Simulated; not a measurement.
**ScS (rocksalt): exact exchange against the cheap answer**

The task here is to estimate one member of a computed series from the others.

Program: an electronic-structure code. Level of theory: DFT at several levels, plane waves, PAW. These are calculated values, not measurements.

1 further run of the same task is left out (it didn't finish). Runs told in other sessions of the task aren't counted.

## The system as given

Symmetry: Fm-3m, No. 225, cubic system. The conventional cell has a = 5.166 Å, b = 5.166 Å, c = 5.166 Å, α = 90.00°, β = 90.00°, γ = 90.00°. Around Sc (site symmetry m-3m) lie 6 S at 2.58 Å. Around S (site symmetry m-3m) lie 6 Sc at 2.58 Å.

As a file:

```xyz
2
Lattice="0.0000 2.5830 2.5830 2.5830 0.0000 2.5830 2.5830 2.5830 0.0000" Properties=species:S:1:pos:R:3 pbc="T T T"
Sc    2.5830    2.5830    2.5830
S     0.0000    0.0000    0.0000
```

An earlier run on this cell at PBE gave 3.24 GPa at 17.233 Å³/atom (8×8×8 mesh), metallic. The cell is compressed at this level.

All runs below keep this geometry.

Levels to run, all on a 6×6×6 mesh: PBE; HSE06 form (fraction 0.15, screening 0.3 Å⁻¹); ωPBEh; HSE06 form (fraction 0.15, screening 0.5 Å⁻¹). Hardware: 4 threads of Arm Neoverse V1, shared host.

The first run:

Contents of input.yaml:

```yaml
crystal:
  lattice:
    - [0.0, 2.5830005352, 2.5830005352]
    - [2.5830005352, 0.0, 2.5830005352]
    - [2.5830005352, 2.5830005352, 0.0]
  atoms:
    - { symbol: Sc, position: [0.5, 0.5, 0.5] }
    - { symbol: S, position: [0.0, 0.0, 0.0] }
basis:
  ecutwfc: 420
  ecutrho_ratio: 4
kpoints:
  mp_grid: { grid: [6, 6, 6] }
hamiltonian:
  xc: pbe
scf:
  occupations: { method: gaussian, width: 0.05 }
output:
  forces: true
  stress: true
  eigenvalues: true
  populations: true
  write_density: true
  write_potential: true
  elf: true
  volumetric_format: npy
```

Run with:

```bash
dft run input.yaml --threads 4 --pin off --max-ram 8192MiB --backend cpu --events-out ev --progress --plain --runs-dir out
```

Among the steps run: PBE; HSE06 form (fraction 0.15, screening 0.3 Å⁻¹); ωPBEh; HSE06 form (fraction 0.15, screening 0.5 Å⁻¹).

One table of the session follows, with a row left open; its other results are not shown here.

| level | pressure (GPa) |
| --- | --- |
| PBE | 3.1 |
| HSE06 form (fraction 0.15, screening 0.3 Å⁻¹) | 2.1 |
| ωPBEh | ? |
| HSE06 form (fraction 0.15, screening 0.5 Å⁻¹) | 2.4 |

**Question.** Estimate the row for ωPBEh.

The run gave: pressure (GPa): 1.6. In the column «pressure (GPa)» it is the lowest.

Every hybrid shown leaves the cell metallic on this mesh. «metal» means no gap on the mesh; bands that overlap can still move apart without opening one. Gaps are over this coarse mesh alone, and total energies of different levels can't be compared. Spin polarisation wasn't allowed in this run. The program warned that the SCF threshold is loose for the stress of this hybrid run. For a metal under a hybrid functional this mesh is coarse.

Limits of these values: Warnings in the runs' records: filled band counts differ across k points, stress scf threshold loose, stress exchange threshold loose.

Run times: 5 timed runs behind this (inputs of 2 atoms) took 0.42 to 11 s of wall time each (median 10 s), on 4 threads of Arm Neoverse V1. Among them: PBE single point (2 runs), 0.42 to 0.47 s each; wPBEh single point, 10 s. Each time covers all that its run computed. The machines were shared, and the program was a development build.
